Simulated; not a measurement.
Computed with DFT PBE, scalar-relativistic, plane waves, PAW. All cells share a 420 eV cutoff and Γ-centred k meshes spaced at most about 0.3 Å⁻¹ (about 0.25 or finer for metals, 2π included). No spin polarisation in the final relaxations.

All energies are static (0 K, no zero-point motion).

Two relaxed structures of GaB2As2:

1.

```
Ga B As
1.0
    -2.13026    2.13026    3.83968
     2.13026   -2.13026    3.83968
     2.13026    2.13026   -3.83968
Ga B As
1 2 2
Direct
  0.00000 0.00000 0.00000
  0.38613 0.38613 0.00000
  0.61387 0.61387 0.00000
  0.75000 0.25000 0.50000
  0.25000 0.75000 0.50000
```

2.

```
Ga B As
1.0
     3.36556    0.00000    0.00000
    -1.68278    2.91466    0.00000
     0.00000    0.00000    9.11713
Ga B As
1 2 2
Direct
  0.00000 0.00000 0.00000
  0.66667 0.33333 0.24631
  0.33333 0.66667 0.75369
  0.66667 0.33333 0.69806
  0.33333 0.66667 0.30194
```

Task: Which would you expect to be lower, and how large is the difference?

Result: Cell 2 is lower, by 271 meV/atom. Cell 1 has space group I4/mmm (No. 139), 13.9 Å³/atom and no gap on its mesh; cell 2 has space group P-3m1 (No. 164), 17.9 Å³/atom and no gap. The shortest distance is 1.75 Å (B–B) in cell 1 and 2.01 Å (B–As) in cell 2. Cell 1 holds B–B pairs (shortest 1.75 Å); in cell 2 the shortest B–B distance is 3.37 Å. Even the lower one lies +0.37 eV/atom against the reference forms of the elements (uncorrected), so neither is stable at this level. In cell 1, around Ga lie 8 As at 2.87 Å and 10 B at 2.97–3.14 Å; around B lie 1 B at 1.75 Å, 4 As at 2.37 Å and 5 Ga at 2.97–3.14 Å; As is surrounded by 4 B at 2.37 Å and 4 Ga at 2.87 Å. In cell 2, Ga is surrounded by 6 B at 2.97 Å, 6 Ga at 3.37 Å and 6 As at 3.37 Å; B has 3 As at 2.01 Å and 3 Ga at 2.97 Å; As is surrounded by 3 B at 2.01 Å, 6 As at 3.37 Å and 3 Ga at 3.37 Å. Both come from invented guesses.

Weakly bound directions are ill-defined at this level, which has no dispersion term (P-3m1), and this can change margins and order among such cells. In I4/mmm, P-3m1 an odd number of electrons in the primitive cell allows no gap without spin; a larger cell or a magnetic state could open one. A magnetic state wasn't ruled out in cells without spin, among them I4/mmm, P-3m1. Cells relaxed within their symmetry can be saddle points.

The preference for the layered cell follows the quality of the B–As bonds rather than packing, since the favoured structure is also the less dense one. Its B–As contacts of 2.01 Å are full covalent bonds, slightly shorter than in tetrahedral BAs, as expected for threefold boron in a honeycomb sheet, here clearly buckled, with B and As about 0.5 Å apart in height, perhaps with some π character. In the tetragonal cell only the B–B pair has a normal bond length. The B–As contacts at 2.37 Å and Ga–As contacts at 2.87 Å are both stretched, which suggests that boron is too small for a framework that usually hosts larger atoms, and one B–B bond per pair doesn't make up for the loss.

Gallium is poorly bonded in the layered cell too, with only long contacts to boron and to other gallium atoms. The positive energy against the elements therefore probably reflects the loss of gallium's own metallic bonding and of boron's preferred polyhedral network. The comparison ranks these two arrangements only, and leaves open whether a structure with tetrahedral boron and normal Ga–As bonds would lie lower.

Run times: of two of the runs behind this (PBE cell relaxation; inputs of 5 atoms), the shorter took 95 s of wall time and the longer 3.2 min, on one thread of Intel Xeon at 2.5 GHz (Skylake/Cascade Lake). Launch command: `dft run input.yaml --threads 1 --pin off --max-ram 2560MiB --backend cpu --events-out ev --progress --plain --runs-dir out`. The machines were shared with other jobs. The program was a development build.
